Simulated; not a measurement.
The calculation used DFT PBE, scalar-relativistic, plane waves, PAW. Settings: cutoff 420 eV, Γ-centred meshes spaced at most about 0.3 Å⁻¹, and about 0.25 Å⁻¹ or finer for metals (2π included), Gaussian smearing. No spin polarisation.

All energies are static (0 K, no zero-point motion).

Question: Which of these relaxed structures of Al5As is the lowest in energy?
A.

Space group P-6m2 (No. 187). a = 4.315 Å, b = 4.315 Å, c = 10.377 Å, α = 90.00°, β = 90.00°, γ = 120.00°
```
atom  site  symmetry       x       y       z
  Al    1c      -6m2  0.3333  0.6667  0.0000
  Al    2h       3m. 0.3333  0.6667  0.2438
  Al    1e      -6m2  0.6667  0.3333  0.0000
  Al    1d      -6m2  0.3333  0.6667  0.5000
  As    1f      -6m2  0.6667  0.3333  0.5000
```

B.

Space group P-3m1 (No. 164). a = 2.892 Å, b = 2.892 Å, c = 14.080 Å, α = 90.00°, β = 90.00°, γ = 120.00°
```tsv
atom	site	symmetry	x	y	z
Al	2d	3m.	0.3333	0.6667	0.1745
Al	2d	3m.	0.6667	0.3333	0.3372
Al	1b	-3m.	0.0000	0.0000	0.5000
As	1a	-3m.	0.0000	0.0000	0.0000
```

Answer: B. The other, A, lies 0.51 eV/atom higher. Counting Al atoms around As (those within 1.25 times the shortest such distance or 1.15 times the sum of covalent radii, 1.27 where that leaves under three; the shortest distance is added where it exceeds 1.18 times the sum of covalent radii): B has As 6 from 3.0 Å; A has As 3. Both come from invented guesses. The lowest form computed isn't among them: it has space group Pmm2 (No. 25), 19.3 Å³/atom and lies 100 meV/atom below the best shown. Even the lowest of the cells shown lies +0.08 eV/atom against the elements.

Cells relaxed within their symmetry can be saddle points. Some types were kept out of the candidates beforehand, so the set may lack a known form.
